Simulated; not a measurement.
Trial structures of LiTa4O: starts and ends

Method: DFT PBE, scalar-relativistic, plane waves, PAW. All cells share a 420 eV cutoff and Γ-centred k meshes spaced at most about 0.3 Å⁻¹ (about 0.25 or finer for metals, 2π included). No spin polarisation in the final relaxations.

Each guess was relaxed in cell and atoms at zero pressure, within the symmetry of its start. These are static total energies at zero pressure. Coordination counts Li or Ta atoms around O (for each partner element, those within 1.25 times its shortest distance or 1.15 times the sum of covalent radii, where it is the nearest in units of that sum or under 1.3; a plus sign parts groups by distance over the sum of covalent radii; the shortest distance is added where it exceeds 1.18 times the sum of covalent radii).

```csv
guess,made from,start group,V start (Å³/atom),end group,V end (Å³/atom),coordination at the end,gap on mesh (eV),E over the lowest end (meV/atom)
1,TiVB4 type,P6/mmm,12.1,P6/mmm,17.0,O 12 from 3.0 Å,0,1142
2,CeYAl4 type,F-43m,15.7,F-43m,19.0,O 12 from 3.2 Å,0,1400
3,CuTeO4 type,Cmmm,13.5,Cmmm,15.5,O 6,0,551
4,NbWSe4 type,P-6m2,13.4,P-6m2,16.1,O 6,0,0
5,NdGaCo4 type,P-6m2,14.6,?,?,?,?,?
6,random cell,P4/mmm,14.4,P4/mmm,20.9,O 4,0,853
```

Guess 5 as it starts:

```
Li Ta O
1.0
     5.11103    0.00000    0.00000
    -2.55551    4.42628    0.00000
     0.00000    0.00000    3.85953
Li Ta O
1 4 1
Cartesian
  0.0000 0.0000 0.0000
  2.5555 1.4754 0.0000
  2.5555 0.0403 1.9298
  3.7984 2.1930 1.9298
  1.3126 2.1930 1.9298
  0.0000 2.9509 0.0000
```

**Question.** Predict the end of this guess and its energy over the lowest end.

**Answer.** It ends in space group P-6m2 (No. 187), with a = 5.514 Å, c = 4.415 Å, 19.4 Å³/atom and no gap. It lies 1.12 eV/atom over the lowest end, above guess 6 and below guess 1. Counting Li or Ta atoms around O, this end has O 6+3 and the lowest (guess 4) has O 6.

```
CELL_PARAMETERS angstrom
5.51380 0.00000 0.00000
-2.75690 4.77509 0.00000
0.00000 0.00000 4.41512
ATOMIC_POSITIONS crystal
Li 0.00000 0.00000 0.00000
Ta 0.66667 0.33333 0.00000
Ta 0.50451 0.00903 0.50000
Ta 0.99097 0.49549 0.50000
Ta 0.50451 0.49549 0.50000
O 0.33333 0.66667 0.00000
```

The zero of energy is the elements' standard structures at the same level (O₂ as a molecule); no fitted shifts are applied.

**Question.** Is the lowest end bound against the elements?

**Answer.** Yes: its formation energy is −0.34 eV/atom. It lies below the elements, which doesn't yet make it stable against other compounds or structures.

These runs have no spin–orbit coupling, which can matter for Ta. Cells relaxed within their symmetry can be saddle points. A lower structure may well exist outside this small set. Some candidate types were left out of the draw beforehand, so a known form may be missing.

Cost: 6 of the runs behind this (PBE cell relaxation; inputs of 6 atoms) needed 45 s to 2.7 min of wall time each (median 1.9 min), on one thread of Arm Neoverse V2. Launch command: `dft run input.yaml --threads 1 --pin off --max-ram 2560MiB --backend cpu --events-out ev --progress --plain --runs-dir out`. The hosts were shared, and the program was a development build.
